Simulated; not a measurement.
Cd2TeSe, ordered on the zincblende lattice (P-4m2) with 4 atoms a cell, relaxed with r2SCAN: 12 runs, each a construction of maximally localised Wannier functions. Space group P-4m2 (No. 115), tetragonal; a = 4.496 Å, c = 6.323 Å in the conventional setting, 31.95 Å³ an atom. Se is surrounded by 4 Cd at 2.68 Å; Cd is surrounded by 2 Se at 2.68 Å and 2 Te at 2.81 Å; Te is surrounded by 4 Cd at 2.81 Å. Computed, not measured; no magnetism was allowed, and whether the structure is a known phase isn't checked.

```xyz
4
Lattice="4.4961 0.0000 0.0000 0.0000 4.4961 0.0000 0.0000 0.0000 6.3229" Properties=species:S:1:pos:R:3 pbc="T T T"
Se    0.0000    0.0000    0.0000
Cd    0.0000    2.2480    4.8549
Te    2.2480    2.2480    3.1614
Cd    2.2480    0.0000    1.4680
```

Windows count from the top of the filled bands; a dash means that no such window was set (without an outer window there is no disentanglement). Rows marked drawn have settings drawn at random (some not listed).

```json
{"functional": "PBE", "SCF mesh": "4×4×4", "trial orbitals": "Se s, Se p, Te s, Te p", "functions": "8", "mesh": "4×4×4", "window (eV)": "–", "frozen (eV)": "–", "settings": "chosen", "Ω total (Å²)": "19.83", "Ω invariant (Å²)": "18.92", "largest spread (Å²)": "2.70", "least projectability": "0.74", "interpolation miss of the model's filled bands (eV, to the nearest computed level)": "0.323"}
{"functional": "PBE", "SCF mesh": "4×4×4", "trial orbitals": "Se p, Te p", "functions": "6", "mesh": "4×4×4", "window (eV)": "–", "frozen (eV)": "–", "settings": "chosen", "Ω total (Å²)": "19.70", "Ω invariant (Å²)": "19.06", "largest spread (Å²)": "3.57", "least projectability": "0.72", "interpolation miss of the model's filled bands (eV, to the nearest computed level)": "0.312"}
{"functional": "PBE", "SCF mesh": "4×4×4", "trial orbitals": "Cd d", "functions": "10", "mesh": "4×4×4", "window (eV)": "–", "frozen (eV)": "–", "settings": "chosen", "Ω total (Å²)": "9.29", "Ω invariant (Å²)": "9.19", "largest spread (Å²)": "1.28", "least projectability": "0.77", "interpolation miss of the model's filled bands (eV, to the nearest computed level)": "0.010"}
{"functional": "r2SCAN", "SCF mesh": "4×4×4", "trial orbitals": "Se s, Se p, Te s, Te p", "functions": "8", "mesh": "4×4×4", "window (eV)": "–", "frozen (eV)": "–", "settings": "chosen", "Ω total (Å²)": "19.33", "Ω invariant (Å²)": "18.43", "largest spread (Å²)": "2.65", "least projectability": "0.75", "interpolation miss of the model's filled bands (eV, to the nearest computed level)": "0.247"}
{"functional": "r2SCAN", "SCF mesh": "4×4×4", "trial orbitals": "Se p, Te p", "functions": "6", "mesh": "4×4×4", "window (eV)": "–", "frozen (eV)": "–", "settings": "chosen", "Ω total (Å²)": "19.04", "Ω invariant (Å²)": "18.51", "largest spread (Å²)": "3.46", "least projectability": "0.77", "interpolation miss of the model's filled bands (eV, to the nearest computed level)": "0.238"}
{"functional": "HSE06", "SCF mesh": "4×4×4", "trial orbitals": "Cd d, Se p, Te p", "functions": "16", "mesh": "4×4×4", "window (eV)": "–", "frozen (eV)": "–", "settings": "chosen", "Ω total (Å²)": "23.83", "Ω invariant (Å²)": "22.65", "largest spread (Å²)": "3.03", "least projectability": "0.69", "interpolation miss of the model's filled bands (eV, to the nearest computed level)": "–"}
{"functional": "PBE", "SCF mesh": "4×4×4", "trial orbitals": "Cd d (loose tolerance)", "functions": "10", "mesh": "4×4×4", "window (eV)": "–", "frozen (eV)": "–", "settings": "drawn", "Ω total (Å²)": "9.29", "Ω invariant (Å²)": "9.19", "largest spread (Å²)": "1.28", "least projectability": "0.77", "interpolation miss of the model's filled bands (eV, to the nearest computed level)": "0.010"}
{"functional": "PBE", "SCF mesh": "4×4×4", "trial orbitals": "Se p, Te p", "functions": "6", "mesh": "2×2×2", "window (eV)": "–", "frozen (eV)": "–", "settings": "drawn", "Ω total (Å²)": "15.06", "Ω invariant (Å²)": "14.55", "largest spread (Å²)": "3.05", "least projectability": "0.75", "interpolation miss of the model's filled bands (eV, to the nearest computed level)": "0.497"}
```

Question: Estimate from these rows what the further settings give.
```json
{"functional": "PBE", "SCF mesh": "4×4×4", "trial orbitals": "Se s, Se p, Te s, Te p", "functions": "8", "mesh": "4×4×2", "window (eV)": "–", "frozen (eV)": "–", "settings": "chosen"}
{"functional": "HSE06", "SCF mesh": "4×4×4", "trial orbitals": "Se s, Se p, Te s, Te p", "functions": "8", "mesh": "4×4×4", "window (eV)": "–", "frozen (eV)": "–", "settings": "chosen"}
{"functional": "PBE", "SCF mesh": "4×4×4", "trial orbitals": "Cd d, Se p, Te p", "functions": "16", "mesh": "4×4×4", "window (eV)": "–", "frozen (eV)": "–", "settings": "chosen"}
{"functional": "PBE", "SCF mesh": "4×4×4", "trial orbitals": "Se s, Se p, Te s, Te p", "functions": "8", "mesh": "6×6×4", "window (eV)": "–", "frozen (eV)": "–", "settings": "chosen"}
```

Answer:

| functional | SCF mesh | trial orbitals | functions | mesh | window (eV) | frozen (eV) | settings | Ω total (Å²) | Ω invariant (Å²) | largest spread (Å²) | least projectability | interpolation miss of the model's filled bands (eV, to the nearest computed level) |
| --- | --- | --- | --- | --- | --- | --- | --- | --- | --- | --- | --- | --- |
| PBE | 4×4×4 | Se s, Se p, Te s, Te p | 8 | 4×4×2 | – | – | chosen | 18.86 | 17.85 | 2.56 | 0.75 | 0.401 |
| HSE06 | 4×4×4 | Se s, Se p, Te s, Te p | 8 | 4×4×4 | – | – | chosen | 19.19 | 18.34 | 2.66 | 0.69 | – |
| PBE | 4×4×4 | Cd d, Se p, Te p | 16 | 4×4×4 | – | – | chosen | 24.43 | 23.23 | 3.19 | 0.74 | 0.322 |
| PBE | 4×4×4 | Se s, Se p, Te s, Te p | 8 | 6×6×4 | – | – | chosen | 20.85 | 20.00 | 2.85 | 0.74 | 0.140 |

A dash in the last column means that the miss wasn't evaluated.

For Se s, Se p, Te s, Te p with PBE the spread goes 18.86 Å² (4×4×2), 19.83 Å² (4×4×4), 20.85 Å² (6×6×4).

No spin-orbit coupling is included; it can move band edges with weight on the heavy atoms by tenths of an eV.

Time and hardware: 12 timed runs behind this (inputs of 4 atoms) took 8.1 s to 3.5 min of wall time each (median 9.7 s), on 4 threads of Arm Neoverse V2. Launch command: `dft run input.yaml --threads 4 --pin off --max-ram 3686MiB --backend cpu --events-out ev --progress --plain --runs-dir out`. The hosts were shared with other jobs. The program was a development build.
